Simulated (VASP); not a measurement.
# Zn (an interface model) in VASP: further runs

Runs on Zn (an interface model). Level: PBE. Tasks: relaxation of cell and atoms, single point.

Everything below comes from runs of VASP 6.6.1. Logs are shortened: lines on timing, memory, paths and dates and some standing lists are left out, and cuts for length are marked.

## Step 1: The crystal as given

The cell holds a interface, 12 atoms: a = 2.686 Å, b = 2.686 Å, c = 29.525 Å, α = 90.00°, β = 90.00°, γ = 120.00°.

The cell was built by a generator and needn't be a form met in nature.

## Step 2: Relaxation of cell and atoms, PBE

INCAR

```
PREC     = Accurate       # precision mode
ENCUT    = 520            # plane-wave cutoff, eV
EDIFF    = 1E-7           # SCF threshold, eV
ISMEAR   = 1              # smearing method
SIGMA    = 0.1            # smearing width, eV
LREAL    = F              # projectors in reciprocal space
LASPH    = T              # aspherical terms in the spheres
NELM     = 120            # most SCF steps
ALGO     = Normal         # electronic algorithm
ISIF     = 3              # what is computed and relaxed
LWAVE    = F              # write WAVECAR
LCHARG   = F              # write CHGCAR
GGA      = PE             # functional
IBRION   = 2              # ionic algorithm
NSW      = 90             # ionic steps
EDIFFG   = -0.01          # ionic threshold
LATTICE_CONSTRAINTS= .FALSE. .FALSE. .TRUE.
KPAR     = 4
```

KPOINTS

```
regular mesh
0
Gamma
  20 20 3
```

POSCAR

```
Zn
1.0
    2.6859310000      0.0000000000      0.0000000000
   -1.3429655000      2.3260845200      0.0000000000
    0.0000000000      0.0000000000     29.5247377300
Zn
12
Direct
    0.0000000000      0.0000000000      0.0000000000
    0.3333330000      0.6666670000      0.0833333300
    0.0000000000      0.0000000000      0.1666666700
    0.3333330000      0.6666670000      0.2500000000
    0.0000000000      0.0000000000      0.3333333300
    0.3333330000      0.6666670000      0.4166666700
    0.6666670000      0.3333330000      0.5000000000
    0.3333330000      0.6666670000      0.5833333300
    0.6666670000      0.3333330000      0.6666666700
    0.3333330000      0.6666670000      0.7500000000
    0.6666670000      0.3333330000      0.8333333300
    0.3333330000      0.6666670000      0.9166666700
```

Potentials or basis: VASP PAW PBE potentials, release 64 (Zn).

Command:

```console
cat potpaw_PBE.64/Zn/POTCAR > POTCAR
mpirun -np 4 vasp_std > vasp.out
```

OUTCAR:

```text
PREC = Accurate
   ENCUT = 520
   EDIFF = 1E-7
   ISMEAR = 1
   LREAL = F
   LASPH = T
   NELM = 120
   ISIF = 3
   GGA = PE
   IBRION = 2
   NSW = 90
   EDIFFG = -0.01

 ion  position               nearest neighbor table
   1  0.000  0.000  0.000-   2 2.91  12 2.91   2 2.91  12 2.91   2 2.91  12 2.91
   2  0.333  0.667  0.083-   1 2.91   3 2.91   1 2.91   1 2.91   3 2.91   3 2.91
   3  0.000  0.000  0.167-   4 2.91   2 2.91   4 2.91   4 2.91   2 2.91   2 2.91
   4  0.333  0.667  0.250-   3 2.91   5 2.91   3 2.91   5 2.91   3 2.91   5 2.91
   5  0.000  0.000  0.333-   4 2.91   6 2.91   4 2.91   4 2.91   6 2.91   6 2.91
   6  0.333  0.667  0.417-   7 2.91   7 2.91   5 2.91   5 2.91   5 2.91   7 2.91
   7  0.667  0.333  0.500-   6 2.91   8 2.91   6 2.91   8 2.91   6 2.91   8 2.91
   8  0.333  0.667  0.583-   7 2.91   7 2.91   9 2.91   9 2.91   7 2.91   9 2.91
   9  0.667  0.333  0.667-  10 2.91  10 2.91   8 2.91   8 2.91  10 2.91   8 2.91
  10  0.333  0.667  0.750-   9 2.91  11 2.91   9 2.91  11 2.91   9 2.91  11 2.91
  11  0.667  0.333  0.833-  10 2.91  10 2.91  12 2.91  12 2.91  10 2.91  12 2.91
  12  0.333  0.667  0.917-   1 2.91  11 2.91  11 2.91   1 2.91   1 2.91  11 2.91

  LATTYP: Found a hexagonal cell.
 ALAT       =     2.6859310000
 C/A-ratio  =    10.9923664197

  Lattice vectors:

 A1 = (   2.6859310000,   0.0000000000,   0.0000000000)
 A2 = (  -1.3429655000,   2.3260845200,   0.0000000000)
 A3 = (   0.0000000000,   0.0000000000,  29.5247377300)

Analysis of symmetry for initial positions (statically):
=====================================================================
 Subroutine PRICEL returns:
 Original cell was already a primitive cell.

 Routine SETGRP: Setting up the symmetry group for a
 hexagonal supercell.

 Subroutine GETGRP returns: Found 24 space group operations
 (whereof  6 operations were pure point group operations)
 out of a pool of 24 trial point group operations.

The static configuration has the point symmetry C_3v.
 The point group associated with its full space group is D_6h.

Analysis of symmetry for dynamics (positions and initial velocities):
=====================================================================
 Subroutine PRICEL returns:
 Original cell was already a primitive cell.

 Routine SETGRP: Setting up the symmetry group for a
 hexagonal supercell.

 Subroutine GETGRP returns: Found 24 space group operations
 (whereof  6 operations were pure point group operations)
 out of a pool of 24 trial point group operations.

The dynamic configuration has the point symmetry C_3v.
 The point group associated with its full space group is D_6h.

 Subroutine INISYM returns: Found 24 space group operations
 (whereof  6 operations are pure point group operations),
 and found     1 'primitive' translations

----------------------------------------------------------------------------------------

                                     Primitive cell

  volume of cell :     184.4618

  direct lattice vectors                    reciprocal lattice vectors
     2.685931000  0.000000000  0.000000000     0.372310383  0.214953496  0.000000000
    -1.342965500  2.326084520  0.000000000     0.000000000  0.429906992  0.000000000
     0.000000000  0.000000000 29.524737730     0.000000000  0.000000000  0.033869903

  length of vectors
     2.685931000  2.685931036 29.524737730     0.429906998  0.429906992  0.033869903

  position of ions in fractional coordinates (direct lattice)
     0.000000000  0.000000000  0.000000000
     0.333333000  0.666667000  0.083333330
     0.000000000  0.000000000  0.166666670
     0.333333000  0.666667000  0.250000000
     0.000000000  0.000000000  0.333333330
     0.333333000  0.666667000  0.416666670
     0.666667000  0.333333000  0.500000000
     0.333333000  0.666667000  0.583333330
     0.666667000  0.333333000  0.666666670
     0.333333000  0.666667000  0.750000000
     0.666667000  0.333333000  0.833333330
     0.333333000  0.666667000  0.916666670

  ion indices of the primitive-cell ions
   primitive index   ion index
                 1           1
                 2           2
                 3           3
                 4           4
                 5           5
                 6           6
                 7           7
                 8           8
                 9           9
                10          10
[... 30 lines left out ...]
            Coordinates               Weight
  0.000000  0.000000  0.000000      1.000000
  0.050000  0.000000  0.000000      6.000000
  0.100000  0.000000  0.000000      6.000000
  0.150000  0.000000  0.000000      6.000000
  0.200000  0.000000  0.000000      6.000000
  0.250000  0.000000  0.000000      6.000000
[... 16 lines left out ...]
  0.200000  0.100000  0.000000     12.000000
  0.250000  0.100000  0.000000     12.000000
 [... further k-points ...]
   k-points           NKPTS =     88   k-points in BZ     NKDIM =     88   number of bands    NBANDS=     86
   number of dos      NEDOS =    301   number of ions     NIONS =     12
   total plane-waves  NPLWV =  89600
   dimension x,y,z NGX =    20 NGY =   20 NGZ =  224
   dimension x,y,z NGXF=    40 NGYF=   40 NGZF=  448
   ions per type =              12
   NGX,Y,Z   is equivalent  to a cutoff of  12.38, 12.38, 12.61 a.u.
   NGXF,Y,Z  is equivalent  to a cutoff of  24.76, 24.76, 25.23 a.u.
 SYSTEM =  unknown system
   PREC   = accura    normal or accurate (medium, high low for compatibility)
   ISTART =      0    job   : 0-new  1-cont  2-samecut
   ICHARG =      2    charge: 1-file 2-atom 10-const
   ISPIN  =      1    spin polarized calculation?
   LNONCOLLINEAR =      F non collinear calculations
   LSORBIT =      F    spin-orbit coupling
   LASPH  =      T    aspherical Exc in radial PAW
   ENCUT  =  520.0 eV  38.22 Ry    6.18 a.u.   4.99  4.99 54.90*2*pi/ulx,y,z
   NELM   =    120;   NELMIN=  2; NELMDL= -5     # of ELM steps
   EDIFF  = 0.1E-06   stopping-criterion for ELM
   LREAL  =      F    real-space projection
   EDIFFG = -.1E-01   stopping-criterion for IOM
   NSW    =     90    number of steps for IOM
   IBRION =      2    ionic relax: 0-MD 1-quasi-New 2-CG
   NFREE  =      1    steps in history (QN), initial steepest desc. (CG)
   ISIF   =      3    stress and relaxation
   ISYM   =      2    0-nonsym 1-usesym 2-fastsym
   POTIM  = 0.5000    time-step for ionic-motion
   TEBEG  =    0.0;   TEEND  =   0.0 temperature during run
   PSTRESS=    0.0 pullay stress
   NELECT =     144.0000    total number of electrons
   NUPDOWN=      -1.0000    fix difference up-down
   EMIN   =  10.00;   EMAX   =-10.00  energy-range for DOS
   EFERMI =   0.00;   METHOD = LEGACY
   ISMEAR =     1;   SIGMA  =   0.10  broadening in eV -4-tet -1-fermi 0-gaus
   EFERMI_NEDOS =   21; number of points for ismear=-14 and -15
   IALGO  =     38    algorithm
   IMIX   =      4    mixing-type and parameters
     AMIX     =   0.40;   BMIX     =  1.00
     AMIX_MAG =   1.60;   BMIX_MAG =  1.00
  volume/ion in A,a.u.               =      15.37       103.73
  Fermi-wavevector in a.u.,A,eV,Ry     =   1.507394  2.848562 30.915668  2.272238
  Thomas-Fermi vector in A             =   2.617986
   LORBIT       =      0    0 simple, 1 ext, 2 COOP (PROOUT), +10 PAW based schemes
   GGA     = PE    functional components
   LHFCALC =     F    Hartree Fock is set to
   AEXX    =    0.0000 exact exchange contribution
   IVDW    =     0    specifies the selected vdW correction
   LEPSILON=     F    determine dielectric tensor
   LRPA    =     F    only Hartree local field effects (RPA)
 conjugate gradient relaxation of ions
 non-spin polarized calculation
 Methfessel and Paxton  Order N= 1 SIGMA  =   0.10
  energy-cutoff  :      520.00
  volume of cell :      184.46
 maximum number of plane-waves:      5043
 NGX is ok and might be reduce to    20
   NGX =  9   NGY =  9   NGZ =109

--------------------------------------- Ionic step        1  -------------------------------------------

 number of electron     143.9999997 magnetization

 Free energy of the ion-electron system (eV)
  ---------------------------------------------------
  ext. energy  EPLUGINS =         0.00000000
  ---------------------------------------------------
  free energy    TOTEN  =       -13.20979252 eV

  energy without entropy =      -13.20765809  energy(sigma->0) =      -13.20908104

------------------------ aborting loop because EDIFF is reached ----------------------------------------

  FORCE on cell =-STRESS in cart. coord.  units (eV):
  Direction    XX          YY          ZZ          XY          YZ          ZX
  --------------------------------------------------------------------------------------
  -------------------------------------------------------------------------------------
  Total       -1.1130214     -1.1130215     -0.7370761      0.0000000      0.0000000      0.0000000
  in kB       -9.6673560     -9.6673563     -6.4020123      0.0000000      0.0000000      0.0000000
  external PRESSURE =      -8.5789082 kB  Pullay stress =       0.0000000 kB
[... 119 lines left out ...]
  FREE ENERGIE OF THE ION-ELECTRON SYSTEM (eV)
  ---------------------------------------------------
  free  energy   TOTEN  =       -13.2136111226 eV

  energy  without entropy=      -13.2132891920  energy(sigma->0) =      -13.21350381

[... ionic steps 4 to 9 ...]

--------------------------------------- Ionic step       10  -------------------------------------------

 number of electron     143.9999994 magnetization

------------------------ aborting loop because EDIFF is reached ----------------------------------------
[... 87 lines left out ...]
--------------------------------------- Ionic step       12  -------------------------------------------

 number of electron     143.9999993 magnetization

 Free energy of the ion-electron system (eV)
  ---------------------------------------------------
  ext. energy  EPLUGINS =         0.00000000
  ---------------------------------------------------
  free energy    TOTEN  =       -13.21408490 eV

  energy without entropy =      -13.21370767  energy(sigma->0) =      -13.21395915

 E-fermi :   3.0996     XC(G=0): -11.5403

 val. band max:        3.0941966072   @ k =   0.4500   0.0500   0.3333
 cond. band min:       3.1017019003   @ k =   0.2500   0.1000   0.0000
 fundamental gap:      0.0075052931
 Fermi energy:         3.0996113203

 k-point     1 :       0.0000    0.0000    0.0000
  band No.  band energies     occupation
      1      -7.2807      2.00000
      2      -7.1190      2.00000
      3      -7.0951      2.00000
      4      -6.6272      2.00000
      5      -6.6005      2.00000
      6      -5.9595      2.00000
[... 2077 lines left out ...]
     83       9.3489      0.00000
     84       9.3730      0.00000

 [... further k-points ...]

 [bands above 84 left out]

------------------------ aborting loop because EDIFF is reached ----------------------------------------

  FORCE on cell =-STRESS in cart. coord.  units (eV):
  Direction    XX          YY          ZZ          XY          YZ          ZX
  --------------------------------------------------------------------------------------
  -------------------------------------------------------------------------------------
  Total       -0.7353690     -0.7353690     -0.0601706      0.0000000      0.0000000      0.0000000
  in kB       -6.4357547     -6.4357549     -0.5265969      0.0000000      0.0000000      0.0000000
  external PRESSURE =      -4.4660355 kB  Pullay stress =       0.0000000 kB
[... 27 lines left out ...]
  FREE ENERGIE OF THE ION-ELECTRON SYSTEM (eV)
  ---------------------------------------------------
  free  energy   TOTEN  =       -13.2140848972 eV

  energy  without entropy=      -13.2137076682  energy(sigma->0) =      -13.21395915

 reached required accuracy - stopping structural energy minimisation
```

Wall time 25 min (4 MPI ranks of Intel Xeon 6975P-C (Granite Rapids), shared host); peak memory 0.95 GiB.

Results:

```yaml
Free_energy: -13.2141 eV
Relaxed_volume: 15.26 Å³/atom
Relaxed_cell: a = 2.686 Å, b = 2.686 Å, c = 29.302 Å, α = 90.00°, β = 90.00°, γ = 120.00°
Space_group_after_relaxing_to_0.05_Å: P6_3/mmc (No. 194)
Energy_gained_by_relaxing: 0.4 meV/atom
Ionic_steps: 12
Pressure_after_relaxing: -0.4 GPa
Largest_force_after_relaxing: 0.010 eV/Å
Band_gap_on_the_k_mesh: none (metal or under the smearing width)
```

Forces in eV/Å, atoms in the order of the input:
```
Zn   0.000  0.000  0.004
Zn   0.000  0.000  0.010
Zn   0.000  0.000  0.000
Zn   0.000  0.000 -0.010
Zn   0.000  0.000 -0.004
Zn   0.000  0.000  0.000
Zn   0.000  0.000  0.004
Zn   0.000  0.000  0.010
Zn   0.000  0.000  0.000
Zn   0.000  0.000 -0.010
Zn   0.000  0.000 -0.004
Zn   0.000  0.000  0.000
```

The path:
```
step  energy change (eV)  largest force (eV/Å)  pressure (GPa)  volume (Å³)
   1              0.0000                0.0265           -0.86       184.46
   2             -0.0021                0.0238           -0.70       183.92
   3             -0.0038                0.0191           -0.44       183.06
   4             -0.0039                0.0182           -0.53       182.90
   5             -0.0036                0.0164           -0.43       182.57
   6             -0.0038                0.0175           -0.33       182.78
   7             -0.0038                0.0179           -0.29       182.85
   8             -0.0039                0.0160           -0.44       183.02
   9             -0.0040                0.0156           -0.43       183.05
  10             -0.0040                0.0149           -0.44       183.11
  11             -0.0041                0.0118           -0.45       183.10
  12             -0.0043                0.0099           -0.45       183.07
```

Final structure:
```
Zn
1.0
     2.68593    0.00000    0.00000
    -1.34297    2.32608    0.00000
     0.00000    0.00000   29.30192
Zn
12
Direct
  0.00000 0.00000 0.00043
  0.33333 0.66667 0.08340
  0.00000 0.00000 0.16667
  0.33333 0.66667 0.24993
  0.00000 0.00000 0.33291
  0.33333 0.66667 0.41667
  0.66667 0.33333 0.50043
  0.33333 0.66667 0.58340
  0.66667 0.33333 0.66667
  0.33333 0.66667 0.74993
  0.66667 0.33333 0.83291
  0.33333 0.66667 0.91667
```

## Step 3: Single point, PBE

This run uses another cell than the first one, of 15.26 Å³/atom, 0.992 times its volume.

INCAR

```
PREC     = Accurate       # precision mode
ENCUT    = 520            # plane-wave cutoff, eV
EDIFF    = 1E-7           # SCF threshold, eV
ISMEAR   = 1              # smearing method
SIGMA    = 0.1            # smearing width, eV
LREAL    = False          # projectors in reciprocal space
LASPH    = True           # aspherical terms in the spheres
NELM     = 60             # most SCF steps
ALGO     = Normal         # electronic algorithm
ISIF     = 2              # what is computed and relaxed
LWAVE    = False          # write WAVECAR
LCHARG   = False          # write CHGCAR
GGA      = PE             # functional
KPAR     = 4
```

KPOINTS is that of step 2.

POSCAR

```
Zn                                      
1.0
    2.6859310000      0.0000000000      0.0000000000
   -1.3429655000      2.3260845200      0.0000000000
    0.0000000000      0.0000000000     29.3019190267
  Zn            
    12
Direct
     0.0000000000000000    0.0000000000000000    0.0004263820980443
     0.3333330000000032    0.6666669999999968    0.0834005500356944
     1.0000000000000000    0.0000000000000000    0.1666666699999979
     0.3333330000000032    0.6666669999999968    0.2499327799643077
     1.0000000000000000    1.0000000000000000    0.3329069479019578
     0.3333330000000032    0.6666669999999968    0.4166666699999979
     0.6666669999999968    0.3333330000000032    0.5004263820980442
     0.3333330000000032    0.6666669999999968    0.5834005500356942
     0.6666669999999968    0.3333330000000032    0.6666666699999979
     0.3333330000000032    0.6666669999999968    0.7499327799643078
     0.6666669999999968    0.3333330000000032    0.8329069479019579
     0.3333330000000032    0.6666669999999968    0.9166666699999979
```

Potentials or basis: VASP PAW PBE potentials, release 64 (Zn).

Command:

```console
cat potpaw_PBE.64/Zn/POTCAR > POTCAR
mpirun -np 4 vasp_std > vasp.out
```

Wall time 3.5 min (4 MPI ranks of Intel Xeon 6975P-C (Granite Rapids), shared host); peak memory 0.91 GiB.

The run converged. Its results:

```yaml
Free_energy: -13.2140 eV
Pressure: -0.4 GPa
Largest_force: 0.010 eV/Å
Band_gap_on_the_k_mesh: none (metal or under the smearing width)
```

Forces on the atoms (eV/Å):
```
Zn   0.000  0.000  0.004
Zn   0.000  0.000  0.010
Zn   0.000  0.000  0.000
Zn   0.000  0.000 -0.010
Zn   0.000  0.000 -0.004
Zn   0.000  0.000  0.000
Zn   0.000  0.000  0.004
Zn   0.000  0.000  0.010
Zn   0.000  0.000  0.000
Zn   0.000  0.000 -0.010
Zn   0.000  0.000 -0.004
Zn   0.000  0.000  0.000
```

Stress tensor (GPa, compression positive):
```
-0.64  0.00  0.00
 0.00 -0.64  0.00
 0.00  0.00 -0.04
```

Levels at points of the mesh, in eV from the Fermi level:
| k point | band 70 | band 71 | band 72 | band 73 | band 74 | band 75 |
| --- | --- | --- | --- | --- | --- | --- |
| (0.00, 0.00, 0.00) | -5.21 | -5.20 | -3.53 | -2.81 | -0.78 | -0.75 |
| (0.50, 0.00, 0.00) | -1.98 | -1.82 | -1.70 | -0.12 | -0.10 | 0.61 |
